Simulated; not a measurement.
The calculation used DFT PBE, scalar-relativistic, plane waves, PAW. The final run on the 4-atom cell used 420 eV, a Γ-centred 8×8×6 mesh, 0.02 eV smearing and no spin polarisation.

The zero of energy is the elements' standard structures at the same level; no fitted shifts are applied.

Problem. Propose a candidate for a tetragonal semiconductor with formula Cd2SeS, with a gap near 0.7 eV, a formation energy near −0.64 eV/atom and about 28 Å³ per atom, in a cell of 4 atoms. Its symmetry should be P-4m2 (No. 115).

Solution. Cd2SeS, space group P-4m2 (No. 115). Cd is surrounded by 2 S at 2.58 Å and 2 Se at 2.67 Å; Se has 4 Cd at 2.67 Å; S has 4 Cd at 2.58 Å.

```xyz
4
Lattice="4.2890 0.0000 0.0000 0.0000 4.2890 0.0000 0.0000 0.0000 6.0506" Properties=species:S:1:pos:R:3 pbc="T T T"
Cd    2.1445    0.0000    4.6106
Cd    0.0000    2.1445    1.4399
Se    0.0000    0.0000    3.0253
S     2.1445    2.1445    0.0000
```

The volume per atom is 27.83 Å³, the density is 5.01 g/cm³ and the formation energy is −0.639 eV/atom. The gap on the 8×8×6 mesh of the 4-atom cell is 0.71 eV.

It was reached by relaxing an invented guess, and it needn't be the stable form of this composition. Other answers may fit too; this one was computed.

Kohn–Sham gaps at this level usually fall short of measured ones. The reference forms of S and Se are held partly by dispersion forces, which this level lacks. Symmetry constrained the relaxation, so the result can be a saddle point.

Wall times with 4 atoms in the input, where recorded: PBE single point, 11 s; PBE cell relaxation, 4.2 min. They ran on one thread of Arm Neoverse N1. Launch command: `dft run input.yaml --threads 1 --pin off --max-ram 2560MiB --backend cpu --events-out ev --progress --plain --runs-dir out`. This isn't a like-for-like benchmark. The hosts were shared with other jobs. The program was a development build.
